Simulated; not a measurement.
SnSe under strain: Sn-119 Mössbauer parameters

Cell: a COD entry, relaxed with PBE at fixed cell and then changed (z stretched by 3 %, ions relaxed).

```
Sn Se
1.0
     0.00000    3.01000    3.10030
     3.01000    0.00000    3.10030
     3.01000    3.01000    0.00000
Sn Se
1 1
Direct
  0.00000 0.00000 0.00000
  0.50000 0.50000 0.50000
```

Atom numbers follow the list; atoms alike are taken as one site, whose name carries the number of the first.

Computed with an electronic-structure code: DFT, PBE, plane waves and PAW, scalar-relativistic, 420 eV cutoff, Γ-centred 13×13×13 k-points, Fermi–Dirac smearing 0.02 eV.

Isomer shifts (against SnO₂) follow from the electron density at the nucleus, δ = α(ρ − ρ₀), with α = 0.099 mm s⁻¹ a₀³ and ρ₀ = 183191.44 a₀⁻³ from a line fitted to 8 measured compounds at this level of theory (rms miss 0.12 mm/s). ΔE_Q = ½eQV_zz(1 + η²/3)^½ with Q = -0.132 b for the 23.9 keV state.

(1) What would the Sn-119 spectrum's parameters be?

## Answers

(1) 

```
site  atoms          first shell  ρ − ρ₀ (a₀⁻³)  δ (mm/s)  ΔE_Q (mm/s)     η
  Sn      1  6 Se at 3.01–3.10 Å           37.2      3.68        -0.35  0.00
```

The shift of Sn is typical of Sn(II).

Without spin–orbit coupling (the program notes it for Sn) the gradients can shift by some per cent, and by up to a factor of two, as the program warns. With a gap of 0.4 eV on this mesh, the gradients can still move by some per cent as the k-mesh gets denser. Shifts outside the range of the fitted compounds (-0.5 to 3.2 mm/s for Sn) are extrapolations.

The relaxation (1 step) took 8 s of wall time (8 s of CPU time) and 0.6 GiB at its peak, on 1 thread of Intel Xeon 6975P-C (Granite Rapids) (x86_64; 16 cores open to the job, memory cap 3.0 GiB, no GPU), a shared host with a load of 0.1 a core.
